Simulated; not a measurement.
**Na started in the widest void in monoclinic HfO2, 97 atoms, charge +1 (first site at 0.556, 0.282, 0.501 in fractions of the cell)**

All numbers come from an electronic-structure code (PAW, plane waves, no spin–orbit coupling) at the single k point (¼, ¼, ¼) without its symmetry partners. The atoms were relaxed with PBEsol in a fixed cell; other functionals are single points on those atoms unless said otherwise. The valence top and gap of the host come from its small cell on a dense mesh, with the band extrema sought between the mesh points, lined up by the mean potential, PBEsol gap 3.97 eV, HSE06 gap 5.67 eV. The charge correction uses an assumed dielectric constant of 18.

Cell: a = 10.192 Å, b = 10.353 Å, c = 10.541 Å, α = 90.00°, β = 99.61°, γ = 90.00°.

Nearest atoms after relaxation, from the placed atom (for vacancies from the middle of the vacant sites): O at 2.03 Å, O at 2.04 Å, O at 2.15 Å, O at 2.20 Å, O at 2.22 Å, Hf at 2.45 Å, Hf at 2.68 Å, O at 2.73 Å.

Chemical potentials μ are those of reference phases of the elements at zero temperature by the same functional (the usual solids, diamond for C, grey Sn, and the molecules H2, N2, O2, F2, Cl2, Br2 and S8).

```tsv
functional	E(defect) − E(host) − Σ nμ + q·E_VBM (eV)	monopole (eV)	alignment (eV)	formation energy at E_F = VBM (eV)	moment (μB)	wall time, shared host
PBEsol	-0.87	0.11	0.06	-0.70	0 (no spin)	6.8 s on NVIDIA GB200 (relaxation)
HSE06	-1.67	0.11	0.07	-1.49	0 (no spin)	52 s on NVIDIA GB200
```

HSE06 one-electron levels near the gap (the ten most localised at most), from the host's valence top, not corrected for the charge's images:

| level (eV) | spin | filling | atoms sharing it | element of the atom with most weight |
| --- | --- | --- | --- | --- |
| -0.27 | both | 2.00 | 39.3 | spread |
| -0.09 | both | 2.00 | 33.7 | spread |
| -0.06 | both | 2.00 | 35.1 | spread |
| 5.93 | both | 0.00 | 51.2 | spread |

All elements are taken at their own reference at once; growth conditions shift these energies, within the limits that competing phases set.

One k point and a cell of this size can leave errors of several tenths of an eV in such numbers.
